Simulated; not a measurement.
This Sn3GeSe4 structure is the end of a relaxation. The cell was found from a structure generator's guess, not taken from experiment.

Level of theory: DFT PBE, scalar-relativistic, plane waves, PAW. Cutoff 420 eV, Γ-centred mesh, Gaussian smearing, no spin polarisation.

```
Sn Ge Se
1.0
     5.97161    0.00000    0.00000
     0.00000    5.97161    0.00000
     0.00000    0.00000    5.97161
Sn Ge Se
3 1 4
Direct
  0.50000 0.00000 0.00000
  0.00000 0.00000 0.50000
  0.00000 0.50000 0.00000
  0.50000 0.50000 0.50000
  0.00000 0.50000 0.50000
  0.50000 0.50000 0.00000
  0.00000 0.00000 0.00000
  0.50000 0.00000 0.50000
```

Energies over the elements count from the elements' standard structures at the same level, with no fitted energy shifts. The references include grey tin.

Q: What space group does it have?

A: Pm-3m (No. 221), with Sn and Ge ordered on rock salt sites. Conventional cell: a = 5.972 Å. Sn is surrounded by 6 Se at 2.99 Å; around Ge lie 6 Se at 2.99 Å; Se on a site of symmetry 4/mmm is surrounded by 2 Ge at 2.99 Å and 4 Sn at 2.99 Å; Se on a site of symmetry m-3m has 6 Sn at 2.99 Å.

Q: How far does it lie from the elements in energy?

A: −0.35 eV/atom. Whether it is stable depends on the other phases of the system, which aren't compared here.

Q: Is it a metal?

A: There is no gap on the 6×6×6 mesh, but valence and conduction bands meet within 0.015 eV, so at this level it has a zero gap rather than a metal's Fermi surface.

The last run used a 6×6×6 mesh for its 8-atom cell and Gaussian smearing of 0.10 eV. The zero gap may come from the functional, which often closes small gaps. The reference form of Se is held partly by dispersion forces, which this level lacks. A structure relaxed within its symmetry needn't be a true minimum.

Wall-clock times with 8 atoms in the input, where recorded: PBE single point, 9.3 s; PBE cell relaxation (2 runs), 42 to 87 s each. They ran on one thread of Arm Neoverse V2. Launch command: `dft run input.yaml --threads 1 --pin off --max-ram 2560MiB --backend cpu --events-out ev --progress --plain --runs-dir out`. This isn't a like-for-like benchmark. The hosts were shared, and the program was a development build.
